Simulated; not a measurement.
**Ta2WS6: single run**

Input:

```yaml
crystal:
  lattice:
    - [0.0, 3.268455, 0.0]
    - [5.887116, -1.634228, 0.0]
    - [-1.570916, 1.634228, -8.976415]
  atoms:
    - { symbol: S, position: [0.01129, 0.78154, 0.75896] }
    - { symbol: S, position: [0.98871, 0.21846, 0.24104] }
    - { symbol: W, position: [0.0, 0.0, 0.0] }
    - { symbol: S, position: [0.78096, 0.68914, 0.12722] }
    - { symbol: S, position: [0.21904, 0.31086, 0.87278] }
    - { symbol: Ta, position: [0.31514, 0.92395, 0.29367] }
    - { symbol: Ta, position: [0.68486, 0.07605, 0.70633] }
    - { symbol: S, position: [0.34127, 0.22245, 0.53991] }
    - { symbol: S, position: [0.65873, 0.77755, 0.46009] }
  symmetry: { tolerance: 0.0003 }
kpoints:
  mp_grid: { grid: [6, 6, 6], shift: [0, 0, 0] }
magnetization:
  spin_polarized: false
scf:
  occupations: { method: gaussian, width: 0.1027 }
  max_iter: 60
hamiltonian:
  pseudopotentials: { kind: paw }
  xc: pbe
basis:
  ecutwfcs: 420
output:
  forces: true
  stress: true
  eigenvalues: true
```

Run with:

```bash
dft run input.yaml --threads 1 --pin off --max-ram 2560MiB --backend cpu --events-out ev --progress --plain --runs-dir out
```

Origin of the cell: a known structure type with other elements, at an estimated volume, so it need not be a known compound.

Output:

```
Error: YAML parse error: error: line 28 column 3: unknown field `ecutwfcs`, expected one of ecutwfc, ecutrho_ratio, smooth_cutoff_half_width, xc_grid, low_memory, fft_grid_basis, precision, gaussian, splines
  --> <input>:28:3
   |
26 |   xc: pbe
27 | basis:
28 |   ecutwfcs: 420
   |   ^ unknown field `ecutwfcs`, expected one of ecutwfc, ecutrho_ratio, smooth_cutoff_half_width, xc_grid, low_memory, fft_grid_basis, precision, gaussian, splines
29 | output:
30 |   forces: true
   |
```

Task: What is wrong with this input?

Result: It holds a misspelt key: `basis.ecutwfc` typed as ecutwfcs. The input was rejected before any iteration.

Time and hardware: the run behind this (9 atoms in its input) lasted 0.02 s of wall time on one thread of Arm Neoverse V2. The host was shared with other jobs. The program was a development build.
